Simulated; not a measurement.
# CrSe, blende type: one geometry, two states

Aim: solve CrSe, blende type (a borrowed structure type, volume estimated) from each of its saved states, at one geometry and mesh, and see which is lowest and how they differ.

Program: an electronic-structure code. Level of theory: DFT, r2SCAN, plane waves, PAW. These are calculated values, not measurements.

**1. The structure**

It takes space group F-43m (No. 216, cubic). Conventional cell: a = 5.984 Å, b = 5.984 Å, c = 5.984 Å, α = 90.00°, β = 90.00°, γ = 90.00°. Around Cr (site symmetry -43m) lie 4 Se at 2.59 Å. Se (site symmetry -43m) has 4 Cr at 2.59 Å as nearest neighbours.

Coordinates:

```
Cr Se
1.0
     2.99210    2.99210    0.00000
    -2.99210    2.99210    0.00000
     0.00000    0.00000    5.98420
Cr Se
2 2
Direct
  0.00000 0.00000 0.00000
  0.50000 0.50000 0.50000
  0.50000 0.00000 0.25000
  0.00000 0.50000 0.75000
```

The states: A, Cr1 up, Cr2 up (collinear spin); B, Cr1 up, Cr2 down (collinear spin). Each run reads its own saved solution as saved_state.

**2. State A: the run**

Contents of input.yaml:

```yaml
crystal:
  lattice:
    - [2.99209831, 2.99209831, 0.0]
    - [-2.99209831, 2.99209831, 0.0]
    - [0.0, 0.0, 5.98419662]
  atoms:
    - { symbol: Cr, position: [0.0, 0.0, 0.0], spin: 4.0 }
    - { symbol: Cr, position: [0.5, 0.5, 0.5], spin: 4.0 }
    - { symbol: Se, position: [0.5, 0.0, 0.25] }
    - { symbol: Se, position: [0.0, 0.5, 0.75] }
kpoints:
  mp_grid: { grid: [4, 4, 3], shift: [0.0, 0.0, 0.0] }
  band_path:
    path:
      - [0.75, 0.0, 0.0]
      - [0.0, 0.0, 0.0]
      - [0.5, 0.0, 0.5]
      - [0.75, 0.25, 0.0]
      - [0.5, 0.5, 0.0]
    npoints: 13
magnetization:
  spin_polarized: true
scf:
  occupations: { method: gaussian, width: 0.0118 }
  lower_state_search: "off"
  max_iter: 200
hamiltonian:
  pseudopotentials: { kind: paw }
  xc: r2scan
basis:
  ecutwfc: 500
  fft_grid_basis: typed
output:
  forces: true
  stress: true
  eigenvalues: true
  bader: true
  populations: true
  elf: true
  write_potential: true
  volumetric_format: npy
  dos:
    e_range: [-12, 8]
    de: 0.05
    projected: { site_lists: { Cr: [Cr], Se: [Se] } }
checkpoint:
  read: saved_state
```

Standard output, cut to the lines that bear on the results:

```text
Warning: RAYON_NUM_THREADS=1 ignored (pool sized by the plan → 1); use --threads N
[...]
Pseudopotentials: kind: paw
Pseudopotential: Cr, paw, valence charge 14, recommended cutoff 500 eV (meta_gga), Cr.paw
Pseudopotential: Se, paw, valence charge 16, recommended cutoff 500 eV (meta_gga), Se.paw
Functional definition: r2SCAN
[...]
Crystal: 4 atoms, lattice volume = 107.149 Å³
Basis set: ecut = 500 eV, 2725 PW (Γ), exchange–correlation on 128×128×180 points (64 copies of the dense FFT grid, shifted against one another)
Bands: 41, of which v1, the nominal top of the filled ones, is band 30 counted from 1 (29 counted from 0)
Symmetry: 16 space group operations
Space group: F-43m (ITA 216), of the structure as read, at distance tolerance 4.7e-5 Å
Magnetic group: BNS 216.74 (UNI 1576), of the structure as read, at distance tolerance 4.7e-5 Å
k-points: 12 of 48 (time reversal used)
[...]
Starting moments: Σ|m| = 8 μB on 2 of 4 sites; this step starts from the density that it was given
[...]
SCF iter   1: F=-17723.621269 eV  HF=-17723.548674 eV  |F-HF|=7.26e-2  |Δ(HF+E_count)|=         —  Δρ=1.86e-3 (↑1.86e-3 ↓1.17e-3)  dr2=1.31e-3  dr2_τ=5.46e-4  dr2_m=6.63e-4  M=8.000 μB ∫|m|=8.930 μB  β_m=1.20  ethr=1.99e-6  ⟨swp⟩=2.5  Hψ=5517  notcnv=0
[...]
spin=Collinear: Resta preconditioning applied to the charge; magnetization (m = ρ↑ − ρ↓) channel mixes plain (no charge-response kernel on spin).
[...]
SCF converged after 8 iterations
Magnetization: 8.0000 μB (34.0000 up, 26.0000 down)
Absolute magnetization: 8.8917 μB (∫|ρ↑−ρ↓|, with the PAW one-centre terms)
Spin contamination: 0.2462 ħ² per cell (⟨S²⟩ above its minimum at these occupations)
Per-site moments (μB) at R_I (Å): [(3.665176460387213, 1.0688836731707005), (3.665176460387212, 1.0688836731707005), (-0.1833073687053658, 1.0688836731707005), (-0.18330736870536551, 1.0688836731707005)]
Free energy (F): -17723.625371 eV
[...]
E sigma→0 (E₀):  -17723.624997 eV
Entropy (-TS):   -0.000749 eV (-0.187 meV/atom)
Fermi energy:    6.849690 eV
[...]
--- Forces (eV/Å), atoms counted from 1 ---
  atom   1  Cr    -0.00000000    -0.00000000     0.00000000
  atom   2  Cr    -0.00000000     0.00000000     0.00000000
  atom   3  Se    -0.00000000    -0.00000000    -0.00000000
  atom   4  Se    -0.00000000    -0.00000000     0.00000000
[...]
--- Stress (GPa, compression-positive) ---
       -4.853894      -0.000000       0.000000
        0.000000      -4.853894       0.000000
       -0.000000       0.000000      -4.736370
  P = ⅓ Tr σ = -4.8147 GPa (-48.147 kbar)
--- Band table (eV; the first three rows and the last of 24) ---
[...]
--- Löwdin populations: 4 sites ---
  site symbol       q [e]    m [muB]
     0     Cr     13.2066     4.1661
     1     Cr     13.2066     4.1661
     2     Se     16.6682    -0.2488
     3     Se     16.6682    -0.2488
  spilling = 0.004171 (of n_electrons = 60.000000)
--- Bader charges: 4 sites ---
  site symbol  charge [e]  shift [e]    m [muB]
     0     Cr      1.0670     0.0003     4.0002
     1     Cr      1.0670     0.0003     4.0002
     2     Se     -1.0670     0.0003    -0.0002
     3     Se     -1.0670     0.0003    -0.0002
  estimated error of the sums over rays = 3.3e-4 e
```

It took 73 s on 1 thread of an x86-64 CPU, shared host; peak memory 0.77 GiB.

**3. State A: levels and charges**

Counts of states in windows (eV from the Fermi level; tetrahedra), total and projected:

| from | to | total | up | down | Cr s | Cr d | Se p |
| --- | --- | --- | --- | --- | --- | --- | --- |
| -5.0 | -4.0 | 3.22 | 1.97 | 1.25 | 0.44 | 0.37 | 2.36 |
| -4.0 | -3.0 | 6.04 | 4.03 | 2.01 | 0.15 | 1.58 | 4.23 |
| -3.0 | -2.0 | 2.73 | 0.00 | 2.73 | 0.01 | 0.33 | 2.37 |
| -2.0 | -1.0 | 4.70 | 4.70 | 0.00 | 0.04 | 4.51 | 0.10 |
| -1.0 | 0.0 | 3.08 | 3.08 | 0.00 | 0.04 | 2.31 | 0.56 |
| 0.0 | 1.0 | 2.09 | 2.09 | 0.00 | 0.03 | 1.18 | 0.79 |
| 1.0 | 2.0 | 0.41 | 0.12 | 0.29 | 0.01 | 0.29 | 0.06 |
| 2.0 | 3.0 | 3.06 | 0.05 | 3.01 | 0.10 | 2.62 | 0.06 |
| 3.0 | 4.0 | 5.36 | 0.58 | 4.78 | 0.37 | 4.23 | 0.26 |
| 4.0 | 5.0 | 3.58 | 1.33 | 2.25 | 0.55 | 1.69 | 0.37 |

By element, from the tables in the log (a charge is positive for electrons lost): Löwdin charges also hold the electrons that the projection spills.

| element | atoms | Bader charge (e) | Bader volume (Å³) | Löwdin charge (e) | Bader moment, size (μB) |
| --- | --- | --- | --- | --- | --- |
| Cr | 2 | +1.07 | 16.8 | +0.79 | 4.00 |
| Se | 2 | -1.07 | 36.8 | -0.67 | 0.00 |

The Löwdin projection spills 0.4 % of the electrons and depends on the orbitals chosen; where it disagrees with Bader's partition, neither is an observable.

The main site moments: Cr1 up, Cr2 up.

**4. Run from state B**

Edit input.yaml of step 2 so:

```diff
@@ -7,3 +7,3 @@
     - { symbol: Cr, position: [0.0, 0.0, 0.0], spin: 4.0 }
-    - { symbol: Cr, position: [0.5, 0.5, 0.5], spin: 4.0 }
+    - { symbol: Cr, position: [0.5, 0.5, 0.5], spin: -4.0 }
     - { symbol: Se, position: [0.5, 0.0, 0.25] }
@@ -12,10 +12,2 @@
   mp_grid: { grid: [4, 4, 3], shift: [0.0, 0.0, 0.0] }
-  band_path:
-    path:
-      - [0.75, 0.0, 0.0]
-      - [0.0, 0.0, 0.0]
-      - [0.5, 0.0, 0.5]
-      - [0.75, 0.25, 0.0]
-      - [0.5, 0.5, 0.0]
-    npoints: 13
 magnetization:
```

Standard output, cut to the lines that bear on the results:

```text
Warning: RAYON_NUM_THREADS=1 ignored (pool sized by the plan → 1); use --threads N
[...]
[... 4 set-up lines as earlier in the session ...]
[...]
Crystal: 4 atoms, lattice volume = 107.149 Å³
Basis set: ecut = 500 eV, 2725 PW (Γ), exchange–correlation on 128×128×180 points (64 copies of the dense FFT grid, shifted against one another)
Bands: 41, of which v1, the nominal top of the filled ones, is band 30 counted from 1 (29 counted from 0)
Symmetry: 8 space group operations
Space group: P-4m2 (ITA 115), of the structure as read, at distance tolerance 4.7e-5 Å
Magnetic group: BNS 115.290 (UNI 950), of the structure as read, at distance tolerance 4.7e-5 Å
k-points: 12 of 48 (time reversal used)
[...]
  atom   1  Cr     0.00000000     0.00000000     0.00000000
  atom   2  Cr     0.00000000    -0.00000000     0.00000000
  atom   3  Se     0.00000000    -0.00000000     0.00012954
  atom   4  Se     0.00000000     0.00000000    -0.00012954
[...]
--- Stress (GPa, compression-positive) ---
       -5.589155       0.000000       0.000000
        0.000000      -5.589155       0.000000
        0.000000       0.000000      -3.758086
  P = ⅓ Tr σ = -4.9788 GPa (-49.788 kbar)
--- Band table (eV; the first three rows and the last of 24) ---
[...]
--- Löwdin populations: 4 sites ---
  site symbol       q [e]    m [muB]
     0     Cr     13.2000     3.9895
     1     Cr     13.2001    -3.9895
     2     Se     16.6771     0.0000
     3     Se     16.6771     0.0000
  spilling = 0.004096 (of n_electrons = 60.000000)
--- Bader charges: 4 sites ---
  site symbol  charge [e]  shift [e]    m [muB]
     0     Cr      1.0967     0.0004     3.8410
     1     Cr      1.0967     0.0004    -3.8410
     2     Se     -1.0967     0.0004     0.0000
     3     Se     -1.0967     0.0004     0.0000
  estimated error of the sums over rays = 3.4e-4 e
```

It took 58 s on 1 thread of an x86-64 CPU, shared host; peak memory 0.64 GiB.

**5. State B: levels and charges**

Counts of states in windows (eV from the Fermi level; tetrahedra), total and projected:

| from | to | total | up | down | Cr s | Cr d | Se p |
| --- | --- | --- | --- | --- | --- | --- | --- |
| -5.0 | -4.0 | 2.58 | 1.29 | 1.29 | 0.38 | 0.28 | 1.88 |
| -4.0 | -3.0 | 5.32 | 2.66 | 2.66 | 0.22 | 1.37 | 3.65 |
| -3.0 | -2.0 | 4.10 | 2.05 | 2.05 | 0.01 | 1.05 | 2.98 |
| -2.0 | -1.0 | 2.89 | 1.45 | 1.45 | 0.03 | 2.65 | 0.19 |
| -1.0 | 0.0 | 4.93 | 2.47 | 2.47 | 0.04 | 3.76 | 0.96 |
| 0.0 | 1.0 | 2.17 | 1.09 | 1.09 | 0.01 | 1.41 | 0.67 |
| 1.0 | 2.0 | 0.00 | 0.00 | 0.00 | 0.00 | 0.00 | 0.00 |
| 2.0 | 3.0 | 2.85 | 1.43 | 1.43 | 0.15 | 2.20 | 0.10 |
| 3.0 | 4.0 | 7.08 | 3.54 | 3.54 | 0.36 | 5.63 | 0.46 |
| 4.0 | 5.0 | 1.48 | 0.74 | 0.74 | 0.40 | 0.57 | 0.20 |

Gathered by element (positive charge: electrons given up): Löwdin charges also hold the electrons that the projection spills.

| element | atoms | Bader charge (e) | Bader volume (Å³) | Löwdin charge (e) | Bader moment, size (μB) |
| --- | --- | --- | --- | --- | --- |
| Cr | 2 | +1.10 | 16.6 | +0.80 | 3.84 |
| Se | 2 | -1.10 | 36.9 | -0.68 | 0.00 |

The Löwdin projection spills 0.4 % of the electrons and depends on the orbitals chosen; where it disagrees with Bader's partition, neither is an observable.

The main site moments: Cr1 up, Cr2 down.

**6. Results**

| state | free energy (meV/atom) | largest site moment (μB) | size of the net moment (μB/cell) | gap (eV) | pressure (GPa) | largest force (eV/Å) | SCF cycles |
| --- | --- | --- | --- | --- | --- | --- | --- |
| A | 0.0 | 3.67 | 8.00 | half-metal | -4.8 | 0.00 | 8 |
| B | 124.4 | 3.55 | 0.00 | metal | -5.0 | 0.00 | 9 |

What this shows: State A lies lowest, 124.4 meV per atom under state B. They differ in kind: A is a half-metal, B is a metal. Every run converged, so convergence alone does not show that a state is the lowest.

Caveats: the k mesh is coarse for a cell without a gap.
